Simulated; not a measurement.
**MoS2: the cell at several levels of theory**

Cell and atoms of a MoS2 bilayer, stacking A'B are relaxed in turn with PBE-D3(BJ), r2SCAN+rVV10 and PBE-D4. This is a trial cell built on a prototype, not taken from a measured structure, and it needn't be the compound's ground state.

Program: an electronic-structure code. PAW datasets, plane waves, zero pressure. All values are calculated for a non-magnetic cell, which may be hypothetical.

### Step 1. The system as given

The sheet's in-plane cell has a = 3.468 Å, b = 3.468 Å (γ = 120.0°), and its outermost atoms lie 9.79 Å apart along the normal. Mo has 6 S at 2.62 Å; S has 3 Mo at 2.62 Å.

Structure file:

```xyz
6
Lattice="3.4682 0.0000 0.0000 -1.7341 3.0035 0.0000 0.0000 0.0000 28.0000" Properties=species:S:1:pos:R:3 pbc="T T F"
Mo    0.0000    2.0024   10.7981
S     1.7341    1.0012   12.4912
S     1.7341    1.0012    9.1050
Mo    0.0000    2.0024   17.2019
S     0.0000    0.0000   18.8950
S     0.0000    0.0000   15.5088
```
The sheet repeats along a and b alone.

### Step 2. Relaxation with PBE-D3(BJ)

File input.yaml:

```yaml
crystal:
  lattice:
    - [3.46818458, 0.0, 0.0]
    - [-1.73409229, 3.0035359513, 0.0]
    - [0.0, 0.0, 28.0]
  atoms:
    - { symbol: Mo, position: [0.3333333333, 0.6666666667, 0.3856471614] }
    - { symbol: S, position: [0.6666666667, 0.3333333333, 0.4461160714] }
    - { symbol: S, position: [0.6666666667, 0.3333333333, 0.3251782514] }
    - { symbol: Mo, position: [0.3333333333, 0.6666666667, 0.6143528386] }
    - { symbol: S, position: [0.0, 0.0, 0.6748217486] }
    - { symbol: S, position: [0.0, 0.0, 0.5538839286] }
  periodic: [true, true, false]
kpoints:
  mp_grid: { grid: [12, 12, 1] }
hamiltonian:
  xc: pbe
  dispersion: d3bj
scf:
  occupations: { method: fermi_dirac, width: 0.02 }
relax:
  f_tol: 0.005
  cell: {}
```

Command:

```
$ dft run input.yaml --threads 4 --pin off --max-ram 5529MiB --backend cpu --events-out ev --progress --plain --runs-dir out
```

Standard output:

```text
Warning: crystal.periodic: the lattice vector that does not repeat stood 0.000° off the slab's normal, 28.000 Å along it as the deck builds it. The run solves the slab on a vector along the normal, 43.380 Å long, with every atom where it was (on the deck's vector they left 18.21 Å outside them, and the widest stretch free of ions among them is 3.02 Å). A fractional position that the run reports is one of the run's cell, which starts as this one, and not of the deck's: it goes into a deck with that cell's vectors. The slab on that cell runs as it stands in a deck that lists each atom with its symbol and moment, types crystal.periodic and leaves out crystal.checkpoint, crystal.saddle_side, crystal.structure_sha256, crystal.space_group, crystal.setting, crystal.reduce_to_primitive, crystal.supercell, crystal.defects and each atom's wyckoff. Where those keys changed the vectors of the plane, lay the indices of each lattice_plane and lattice_line anew on these rows. Along the normal they count this vector already. An outside_sphere can name other atoms there (type this run's as sites). In the order of the run's atom list the slab is: crystal.lattice: [[3.46818458, 0.0, 0.0], [-1.73409229, 3.0035359513, 0.0], [0.0, -0.0, 43.380035843200005]]; position: [0.33333333330000003, 0.6666666667, 0.24891912395440421]; position: [0.6666666666999999, 0.3333333333, 0.28794927796626185]; position: [0.6666666666999999, 0.3333333333, 0.2098889699425466]; position: [0.33333333330000003, 0.6666666667, 0.39653907947373135]; position: [0.0, 0.0, 0.43556923348558896]; position: [0.0, 0.0, 0.35750892546187374];
Warning: RAYON_NUM_THREADS=4 ignored (pool sized by the plan → 4); use --threads N
crystal.periodic: the lattice vector that does not repeat stood 0.000° off the slab's normal, 28.000 Å along it as the deck builds it. The run solves the slab on a vector along the normal, 43.380 Å long, with every atom where it was (on the deck's vector they left 18.21 Å outside them, and the widest stretch free of ions among them is 3.02 Å). A fractional position that the run reports is one of the run's cell, which starts as this one, and not of the deck's: it goes into a deck with that cell's vectors. The slab on that cell runs as it stands in a deck that lists each atom with its symbol and moment, types crystal.periodic and leaves out crystal.checkpoint, crystal.saddle_side, crystal.structure_sha256, crystal.space_group, crystal.setting, crystal.reduce_to_primitive, crystal.supercell, crystal.defects and each atom's wyckoff. Where those keys changed the vectors of the plane, lay the indices of each lattice_plane and lattice_line anew on these rows. Along the normal they count this vector already. An outside_sphere can name other atoms there (type this run's as sites). In the order of the run's atom list the slab is: crystal.lattice: [[3.46818458, 0.0, 0.0], [-1.73409229, 3.0035359513, 0.0], [0.0, -0.0, 43.380035843200005]]; position: [0.33333333330000003, 0.6666666667, 0.24891912395440421]; position: [0.6666666666999999, 0.3333333333, 0.28794927796626185]; position: [0.6666666666999999, 0.3333333333, 0.2098889699425466]; position: [0.33333333330000003, 0.6666666667, 0.39653907947373135]; position: [0.0, 0.0, 0.43556923348558896]; position: [0.0, 0.0, 0.35750892546187374];
Engine: dft, aarch64-unknown-linux-gnu
Pseudopotentials: kind: paw
Pseudopotential: Mo, paw, valence charge 14, recommended cutoff 420 eV (normal), Mo.paw
Pseudopotential: S, paw, valence charge 6, recommended cutoff 420 eV (normal), S.paw
Functional definition: PBE
  parameter kappa = 0.804
  parameter beta = 0.06672455060314922
  exchange = pbe_x(kappa = kappa, mu = beta*pi^2/3)
  correlation = pbe_c(beta = beta)
Crystal: 6 atoms, lattice volume = 451.882 Å³
Basis set: ecut = 420 eV, 8803 PW (Γ), exchange–correlation on 48×48×600 points (8 copies of the dense FFT grid, shifted against one another)
Bands: 32, of which v1, the nominal top of the filled ones, is band 26 counted from 1 (25 counted from 0)
Symmetry: 12 space group operations
Space group: P-3m1 (ITA 164), of the structure as read, at distance tolerance 7.7e-5 Å
k-points: 19 of 144
Non-local potential: Mo, projectors of the file, l = 0: 3, l = 1: 2, l = 2: 2, l = 3: 1
Non-local potential: S, projectors of the file, l = 0: 2, l = 1: 2, l = 2: 2
PAW form: soft (Blöchl's): semilocal exchange-correlation on the pseudo side does not see the compensation charge
PAW one-centre angular grid: Mo, 590 points (default); XC on 64 Gauss nodes
PAW one-centre angular grid: S, 110 points (default); XC on 64 Gauss nodes
Initial density: superposition of atomic densities (neutral atoms: chi_scale 0, normalization atom), corrected by the library's trained network
Initial wavefunctions: pseudopotential atomic-orbital guess
Functional: x = pbe(κ = 0.804, μ = 0.2195149727645171), c = pbe(β = 0.06672455060314922)
SCF iter   1: F=—  HF=-13524.909485 eV  |F-HF|=—  |Δ(HF+E_count)|=         —  Δρ=2.66e-3  dr2=5.07e-2  ethr=1.77e-3  ⟨swp⟩=13.7  Hψ=4162  notcnv=0
preconditioner: auto → Resta (q_TF=auto, 1.903 Å⁻¹)  ε∞=3.7  [insulator: Δε(μ)=0.779 eV  Ē_g=6.323 eV  σ=0.020 eV  W_gap=1.00  n_scr=26 (ndim 8)  ℏωp=10.5 eV  f_vac=0.691  D(μ)=0.00/eV (n_scr^D=0)  ε∞_Penn≈3.7  vacuum switching on, ρ_ref=2.9e-3 e/Å³]
SCF iter   2: F=—  HF=-13524.920583 eV  |F-HF|=—  |Δ(HF+E_count)|=   1.11e-2  Δρ=1.95e-3  dr2=5.40e-2  ethr=9.75e-5  ⟨swp⟩=3.4  Hψ=1397  notcnv=0  defer=25
SCF iter   3: F=—  HF=-13524.918079 eV  |F-HF|=—  |Δ(HF+E_count)|=   2.50e-3  Δρ=1.05e-3  dr2=4.15e-3  ethr=9.75e-5  ⟨swp⟩=2.8  Hψ=943  notcnv=0  defer=25
SCF iter   4: F=—  HF=-13524.920227 eV  |F-HF|=—  |Δ(HF+E_count)|=   2.15e-3  Δρ=4.32e-4  dr2=2.71e-3  ethr=7.97e-6  ⟨swp⟩=3.2  Hψ=1280  notcnv=0  defer=25
SCF iter   5: F=—  HF=-13524.920110 eV  |F-HF|=—  |Δ(HF+E_count)|=   1.18e-4  Δρ=1.04e-4  dr2=3.25e-5  ethr=5.20e-6  ⟨swp⟩=2.2  Hψ=828  notcnv=0  defer=25
SCF iter   6: F=—  HF=-13524.919998 eV  |F-HF|=—  |Δ(HF+E_count)|=   1.11e-4  Δρ=3.56e-5  dr2=9.68e-6  ethr=6.25e-8  ⟨swp⟩=3.1  Hψ=1417  notcnv=0  defer=25
SCF iter   7: F=—  HF=-13524.920000 eV  |F-HF|=—  |Δ(HF+E_count)|=   1.69e-6  Δρ=1.09e-5  dr2=9.15e-7  ethr=1.86e-8  ⟨swp⟩=2.9  Hψ=1140  notcnv=0  defer=25
SCF iter   8: F=—  HF=-13524.920000 eV  |F-HF|=—  |Δ(HF+E_count)|=   3.51e-7  Δρ=3.67e-6  dr2=1.25e-7  ethr=1.76e-9  ⟨swp⟩=3.5  Hψ=1282  notcnv=0  defer=25
SCF iter   9: F=-13524.920000 eV  HF=-13524.920000 eV  |F-HF|=1.10e-9  |Δ(HF+E_count)|=   5.64e-8  Δρ=8.51e-7  dr2=6.99e-9  ethr=1.92e-10  ⟨swp⟩=6.4  Hψ=2615  notcnv=0
SCF 1 converged in 9 iterations: F = -13524.920000 eV  dr2 = 6.99e-9
relax step   1: F+E_penalty+E_count = -13524.92000020 eV  Δ(F+E_penalty+E_count) = +0.000e0 eV  max|allowed force component| = 2.812e0 eV/Å  Δτ_max = 0.0000 Å  P = -29.068 N/m  Ω = 451.882 Å³  fix = [c, alpha, beta]  reactions: c +0.000 N/m  (9 SCF iters, dr2 threshold 1.00e-7 eV, accepted)
Crystal: 6 atoms, lattice volume = 429.451 Å³
Basis set: ecut = 420 eV, 8437 PW (Γ), exchange–correlation on 48×48×600 points (8 copies of the dense FFT grid, shifted against one another)
Initial density: handed on by an earlier stage of this run
Initial wavefunctions: those handed on with the density
iter 1 solved again at ethr=5.47e-4 eV; its pass at ethr=3.10e-3 eV (dr2=2.84e-1 eV) is discarded
SCF iter   1: F=—  HF=-13526.969301 eV  |F-HF|=—  |Δ(HF+E_count)|=         —  Δρ=6.92e-3  dr2=2.89e-1  ethr=5.47e-4  ⟨swp⟩=2.7  Hψ=5058  notcnv=0
preconditioner: auto → LDOS  [insulator: Δε(μ)=0.125 eV  Ē_g=7.115 eV  σ=0.020 eV  W_gap=0.90  n_scr=26 (ndim 8)  ℏωp=10.8 eV  f_vac=0.700  D(μ)=0.11/eV (n_scr^D=2)  ε∞_Penn≈3.3  β→1.0]
SCF iter   2: F=—  HF=-13527.297339 eV  |F-HF|=—  |Δ(HF+E_count)|=   3.28e-1  Δρ=1.35e-2  dr2=2.53e0  ethr=5.47e-4  ⟨swp⟩=5.5  Hψ=1717  notcnv=0  defer=5  recentre
preconditioner: auto → Resta (q_TF=auto, 1.919 Å⁻¹)  ε∞=3.1  [insulator: Δε(μ)=0.420 eV  Ē_g=7.441 eV  σ=0.020 eV  W_gap=1.00  n_scr=26 (ndim 8)  ℏωp=10.8 eV  f_vac=0.700  D(μ)=0.00/eV (n_scr^D=0)  ε∞_Penn≈3.1  vacuum switching on, ρ_ref=4.0e-3 e/Å³  β→0.5]
SCF iter   3: F=—  HF=-13526.924655 eV  |F-HF|=—  |Δ(HF+E_count)|=   3.73e-1  Δρ=3.23e-3  dr2=4.43e-2  ethr=5.47e-4  ⟨swp⟩=5.4  Hψ=1865  notcnv=0  defer=31
SCF iter   4: F=—  HF=-13526.918861 eV  |F-HF|=—  |Δ(HF+E_count)|=   5.79e-3  Δρ=5.50e-4  dr2=2.55e-3  ethr=8.52e-5  ⟨swp⟩=3.3  Hψ=1213  notcnv=0  defer=30
SCF iter   5: F=—  HF=-13526.918715 eV  |F-HF|=—  |Δ(HF+E_count)|=   1.46e-4  Δρ=2.89e-4  dr2=1.07e-3  ethr=4.90e-6  ⟨swp⟩=3.6  Hψ=1293  notcnv=0  defer=32
SCF iter   6: F=—  HF=-13526.918658 eV  |F-HF|=—  |Δ(HF+E_count)|=   5.68e-5  Δρ=1.36e-4  dr2=1.86e-4  ethr=2.05e-6  ⟨swp⟩=2.4  Hψ=877  notcnv=0  defer=27
SCF iter   7: F=—  HF=-13526.918476 eV  |F-HF|=—  |Δ(HF+E_count)|=   1.82e-4  Δρ=4.17e-5  dr2=9.89e-6  ethr=3.57e-7  ⟨swp⟩=2.5  Hψ=978  notcnv=0  defer=27
SCF iter   8: F=—  HF=-13526.918478 eV  |F-HF|=—  |Δ(HF+E_count)|=   2.05e-6  Δρ=1.00e-5  dr2=1.89e-6  ethr=1.90e-8  ⟨swp⟩=3.5  Hψ=1383  notcnv=0  defer=27
SCF iter   9: F=-13526.918477 eV  HF=-13526.918478 eV  |F-HF|=9.07e-8  |Δ(HF+E_count)|=   3.61e-8  Δρ=2.39e-6  dr2=1.17e-7  ethr=1.15e-9  ⟨swp⟩=6.9  Hψ=2774  notcnv=0
SCF 2 converged in 9 iterations: F = -13526.918477 eV  dr2 = 1.17e-7
relax step   2: F+E_penalty+E_count = -13526.91847748 eV  Δ(F+E_penalty+E_count) = -1.998e0 eV  max|allowed force component| = 5.964e-2 eV/Å  Δτ_max = 0.1942 Å  P = -18.909 N/m  Ω = 429.451 Å³  energy of the carried Pulay correction = +4.554e-4 eV  fix = [c, alpha, beta]  reactions: c -0.000 N/m  (9 SCF iters, dr2 threshold 6.00e-7 eV, accepted)
Crystal: 6 atoms, lattice volume = 387.568 Å³
Basis set: ecut = 420 eV, 7705 PW (Γ), exchange–correlation on 48×48×600 points (8 copies of the dense FFT grid, shifted against one another)
iter 1 solved again at ethr=2.40e-4 eV; its pass at ethr=3.10e-3 eV (dr2=1.25e-1 eV) is discarded
SCF iter   1: F=—  HF=-13527.723340 eV  |F-HF|=—  |Δ(HF+E_count)|=         —  Δρ=3.78e-3  dr2=1.27e-1  ethr=2.40e-4  ⟨swp⟩=2.7  Hψ=5929  notcnv=0
preconditioner: auto → Resta (q_TF=auto, 1.952 Å⁻¹)  ε∞=3.2  [insulator: Δε(μ)=0.871 eV  Ē_g=7.690 eV  σ=0.020 eV  W_gap=1.00  n_scr=26 (ndim 8)  ℏωp=11.3 eV  f_vac=0.697  D(μ)=0.00/eV (n_scr^D=0)  ε∞_Penn≈3.2  vacuum switching on, ρ_ref=4.3e-3 e/Å³]
SCF iter   2: F=—  HF=-13527.696539 eV  |F-HF|=—  |Δ(HF+E_count)|=   2.68e-2  Δρ=2.07e-3  dr2=1.87e-2  ethr=2.40e-4  ⟨swp⟩=3.1  Hψ=1088  notcnv=0
SCF iter   3: F=—  HF=-13527.695953 eV  |F-HF|=—  |Δ(HF+E_count)|=   5.86e-4  Δρ=1.38e-3  dr2=1.90e-2  ethr=3.59e-5  ⟨swp⟩=3.8  Hψ=1610  notcnv=0  defer=1
SCF iter   4: F=—  HF=-13527.693585 eV  |F-HF|=—  |Δ(HF+E_count)|=   2.37e-3  Δρ=4.53e-4  dr2=6.59e-4  ethr=3.59e-5  ⟨swp⟩=2.7  Hψ=968  notcnv=0  defer=1
SCF iter   5: F=—  HF=-13527.693811 eV  |F-HF|=—  |Δ(HF+E_count)|=   2.26e-4  Δρ=1.56e-4  dr2=3.03e-4  ethr=1.27e-6  ⟨swp⟩=3.3  Hψ=1413  notcnv=0  defer=1
SCF iter   6: F=—  HF=-13527.693690 eV  |F-HF|=—  |Δ(HF+E_count)|=   1.20e-4  Δρ=9.11e-5  dr2=5.37e-5  ethr=5.83e-7  ⟨swp⟩=3.1  Hψ=1002  notcnv=0  defer=1
SCF iter   7: F=—  HF=-13527.693693 eV  |F-HF|=—  |Δ(HF+E_count)|=   2.75e-6  Δρ=4.58e-5  dr2=1.93e-5  ethr=1.03e-7  ⟨swp⟩=3.4  Hψ=1331  notcnv=0  defer=1
SCF iter   8: F=—  HF=-13527.693691 eV  |F-HF|=—  |Δ(HF+E_count)|=   1.97e-6  Δρ=2.03e-5  dr2=3.45e-6  ethr=3.71e-8  ⟨swp⟩=2.5  Hψ=901  notcnv=0  defer=1
SCF iter   9: F=-13527.693691 eV  HF=-13527.693691 eV  |F-HF|=5.00e-8  |Δ(HF+E_count)|=   2.17e-7  Δρ=2.52e-6  dr2=7.16e-8  ethr=1.15e-9  ⟨swp⟩=5.4  Hψ=3406  notcnv=0
SCF 3 converged in 9 iterations: F = -13527.693691 eV  dr2 = 7.16e-8
relax step   3: F+E_penalty+E_count = -13527.69369087 eV  Δ(F+E_penalty+E_count) = -7.752e-1 eV  max|allowed force component| = 3.824e-1 eV/Å  Δτ_max = 0.0474 Å  P = -4.785 N/m  Ω = 387.568 Å³  energy of the carried Pulay correction = +1.371e-3 eV  fix = [c, alpha, beta]  reactions: c -0.000 N/m  (9 SCF iters, dr2 threshold 6.00e-7 eV, accepted)
[... 13 lines left out ...]
relax step   4: F+E_penalty+E_count = -13527.77623400 eV  Δ(F+E_penalty+E_count) = -8.254e-2 eV  max|allowed force component| = 1.985e-1 eV/Å  Δτ_max = 0.1919 Å  P = +1.023 N/m  Ω = 370.421 Å³  energy of the carried Pulay correction = +1.773e-3 eV  fix = [c, alpha, beta]  reactions: c +0.000 N/m  (8 SCF iters, dr2 threshold 6.00e-7 eV, accepted)
[... 12 lines left out ...]
relax step   5: F+E_penalty+E_count = -13527.78313266 eV  Δ(F+E_penalty+E_count) = -6.899e-3 eV  max|allowed force component| = 2.188e-2 eV/Å  Δτ_max = 0.0348 Å  P = +0.005 N/m  Ω = 373.924 Å³  energy of the carried Pulay correction = +1.689e-3 eV  fix = [c, alpha, beta]  reactions: c +0.000 N/m  (7 SCF iters, dr2 threshold 6.00e-7 eV, accepted)
[... 13 lines left out ...]
relax step   6: F+E_penalty+E_count = -13527.78318060 eV  Δ(F+E_penalty+E_count) = -4.794e-5 eV  max|allowed force component| = 7.965e-3 eV/Å  Δτ_max = 0.0263 Å  P = -0.083 N/m  Ω = 374.183 Å³  energy of the carried Pulay correction = +1.683e-3 eV  fix = [c, alpha, beta]  reactions: c -0.000 N/m  (9 SCF iters, dr2 threshold 2.99e-8 eV, accepted)
[... 13 lines left out ...]
relax step   7: F+E_penalty+E_count = -13527.78330755 eV  Δ(F+E_penalty+E_count) = -1.270e-4 eV  max|allowed force component| = 1.219e-3 eV/Å  Δτ_max = 0.0095 Å  P = -0.005 N/m  Ω = 373.937 Å³  energy of the carried Pulay correction = +1.689e-3 eV  fix = [c, alpha, beta]  reactions: c -0.000 N/m  (9 SCF iters, dr2 threshold 4.39e-9 eV, accepted)
Initial wavefunctions: pseudopotential atomic-orbital guess (no wavefunctions were taken with the density)
iter 1 solved again at ethr=7.82e-8 eV; its pass at ethr=3.10e-3 eV (dr2=4.07e-5 eV) is discarded
SCF iter   1: F=—  HF=-13527.781516 eV  |F-HF|=—  |Δ(HF+E_count)|=         —  Δρ=1.18e-4  dr2=6.59e-6  ethr=7.82e-8  ⟨swp⟩=6.4  Hψ=8148  notcnv=0
preconditioner: auto → Resta (q_TF=auto, 1.964 Å⁻¹)  ε∞=3.2  [insulator: Δε(μ)=1.241 eV  Ē_g=7.786 eV  σ=0.020 eV  W_gap=1.00  n_scr=26 (ndim 8)  ℏωp=11.5 eV  f_vac=0.703  D(μ)=0.00/eV (n_scr^D=0)  ε∞_Penn≈3.2  vacuum switching on, ρ_ref=4.4e-3 e/Å³]
SCF iter   2: F=—  HF=-13527.781592 eV  |F-HF|=—  |Δ(HF+E_count)|=   7.66e-5  Δρ=5.89e-5  dr2=1.51e-6  ethr=1.27e-8  ⟨swp⟩=2.4  Hψ=1073  notcnv=0
SCF iter   3: F=—  HF=-13527.781363 eV  |F-HF|=—  |Δ(HF+E_count)|=   2.29e-4  Δρ=4.77e-6  dr2=9.45e-8  ethr=2.91e-9  ⟨swp⟩=3.1  Hψ=1266  notcnv=0
SCF iter   4: F=—  HF=-13527.781363 eV  |F-HF|=—  |Δ(HF+E_count)|=   1.20e-8  Δρ=3.38e-6  dr2=1.13e-7  ethr=1.82e-10  ⟨swp⟩=4.1  Hψ=1534  notcnv=0
SCF iter   5: F=—  HF=-13527.781363 eV  |F-HF|=—  |Δ(HF+E_count)|=   1.27e-8  Δρ=6.32e-7  dr2=1.15e-9  ethr=1.82e-10  ⟨swp⟩=2.1  Hψ=777  notcnv=0
SCF iter   6: F=—  HF=-13527.781363 eV  |F-HF|=—  |Δ(HF+E_count)|=   1.19e-9  Δρ=4.61e-7  dr2=3.73e-9  ethr=2.21e-12  ⟨swp⟩=3.2  Hψ=1410  notcnv=0
SCF iter   7: F=—  HF=-13527.781363 eV  |F-HF|=—  |Δ(HF+E_count)|=  3.77e-10  Δρ=1.25e-7  dr2=1.47e-10  ethr=2.21e-12  ⟨swp⟩=2.8  Hψ=972  notcnv=0
SCF iter   8: F=-13527.781363 eV  HF=-13527.781363 eV  |F-HF|=8.91e-11  |Δ(HF+E_count)|=  6.37e-11  Δρ=2.01e-8  dr2=1.85e-12  ethr=1.00e-12  ⟨swp⟩=8.7  Hψ=4539  notcnv=0
SCF 8 converged in 8 iterations: F = -13527.781363 eV  dr2 = 1.85e-12
relax step   8: F+E_penalty+E_count = -13527.78136314 eV  Δ(F+E_penalty+E_count) = +1.944e-3 eV  max|allowed force component| = 1.530e-3 eV/Å  Δτ_max = 0.0000 Å  P = -0.004 N/m  Ω = 373.937 Å³  fix = [c, alpha, beta]  reactions: c -0.000 N/m  stress off target by 3.56e-3 N/m on what of the cell is left free  SCF on the basis re-selected at this cell (its energy is not comparable with the rows above)  (8 SCF iters)
basis re-selected at this cell: Δ(F+E_penalty+E_count) = +1.944e-3 eV, ΔP = +0.002 N/m vs the last step (what re-selecting the basis moved, of the pressure what is left beyond the Pulay correction that the steps carried, after the strain that the cell walked since its last selection, with what the two solves' SCF thresholds leave and, on support functions, any second-order correction that the steps lacked; it is no measure of the basis error at this ecutwfc). This SCF's stress stands 3.56e-3 N/m from its target on what of the cell is left free (relax.cell.stress_2d_tol is 5.00e-2 N/m) and its largest allowed force component is 1.53e-3 eV/Å (relax.f_tol is 5.00e-3 eV/Å): within both
SCF converged after 8 iterations
Free energy (F): -13527.781363 eV
Harris-Foulkes:  -13527.781363 eV  (|F-HF|=8.91e-11)
Internal energy: -13527.781363 eV  (E = F + TS)
E sigma→0 (E₀):  -13527.781363 eV
Fermi energy:    -4.805711 eV
--- Per-component energies (eV) ---
  E_band       = -1152.727523
  E_kinetic    = 1313.383860
  E_local      = -204849.693438  (includes V_loc(G=0)·N_el)
  E_nonlocal   = 398.433171
  E_hartree    = 101551.302596
  E_xc         = -757.512384
  E_vxc        = -810.671636  (∫ρ·V_xc dr)
  E_paw        = -8803.145189  (= ΣΔE_a)
  E_vpaw       = -306.784997  (= ΣTr[D̂ρ^β])
  E_aug_tail   = 0.000080  (compensation charges beyond the density's cutoff)
  E_ewald      = 97621.694388
  E_disp       = -2.244446  (pairwise vdW)
  E_smearing   = -0.000000  (= −TS)
  E_closure    = -0.000000  (closes the sum)
  Σ components = -13527.781363   (vs F -13527.781363, Δ=0.00e0)
--- Forces (eV/Å), atoms counted from 1 ---
  atom   1  Mo    -0.00000000     0.00000000    -0.00020222
  atom   2  S     -0.00000000     0.00000000    -0.00077979
  atom   3  S     -0.00000000     0.00000000    -0.00152982
  atom   4  Mo     0.00000000     0.00000000     0.00020222
  atom   5  S      0.00000000    -0.00000000     0.00152982
  atom   6  S      0.00000000    -0.00000000     0.00077979
  max |Σ_I F_I| component: 1.08e-19 eV/Å
--- 2D stress c σ (N/m, compression-positive) ---
       -0.003565       0.000000      -0.000000
        0.000000      -0.003565      -0.000000
       -0.000000      -0.000000      -0.000000
  P = ½ c Tr σ = -0.0036 N/m
--- Relaxed structure (7 steps of the walk, 7 accepted, 1 SCFs on fresh bases) ---
  F+E_penalty+E_count = -13527.78136314 eV   max|allowed force component| = 1.530e-3 eV/Å   (the final SCF, on the basis selected at the relaxed cell)
  cell:  # Å, volume = 373.9374 Å³
    - [3.1549258720113253, 2.3211494619237107e-34, -2.2183668873937703e-127]
    - [-1.5774629360056627, 2.7322459522185802, -8.052398192089566e-127]
    - [-2.774732222827802e-126, -1.3232062015746303e-125, 43.380035843200005]
  atoms:
    - { symbol: Mo, position: [0.3333333333333333, 0.6666666666666667, 0.25270708929805175] }
    - { symbol: S, position: [0.6666666666666667, 0.33333333333333337, 0.28873122050856725] }
    - { symbol: S, position: [0.6666666666666667, 0.33333333333333337, 0.2165757678739792] }
    - { symbol: Mo, position: [0.3333333333333333, 0.6666666666666667, 0.39275111413008396] }
    - { symbol: S, position: [6.58093580821058e-33, 1.409973452677712e-32, 0.42888243555415634] }
    - { symbol: S, position: [5.5725750642690444e-33, 1.3415765595715673e-32, 0.3567269829195684] }
```

Run time: 39 s. Hardware: 4 threads of Arm Neoverse V2, shared host; peak memory 0.89 GiB.

The path of the relaxation:

```csv
step,energy change (meV/atom),largest force (eV/Å),area (Å²/atom)
1,0.0,2.8125,1.736
2,-333.1,0.0596,1.650
3,-462.3,0.3824,1.489
4,-476.0,0.1985,1.423
5,-477.2,0.0219,1.437
6,-477.2,0.0080,1.438
7,-477.2,0.0012,1.437
8,-476.9,0.0015,1.437
```

The table lists every geometry solved, with passes on a fresh basis, whose energies don't compare exactly with the rows above.

|  | before | after | change |
| --- | --- | --- | --- |
| a (Å) | 3.468 | 3.155 | -9.03 % |
| area (Å²/atom) | 1.736 | 1.437 | -17.25 % |
| shortest distance (Å) | 2.622 | 2.400 | -8.48 % |
| thickness (Å) | 9.790 | 9.210 | -0.580 Å |

[end of part 1 of 2]
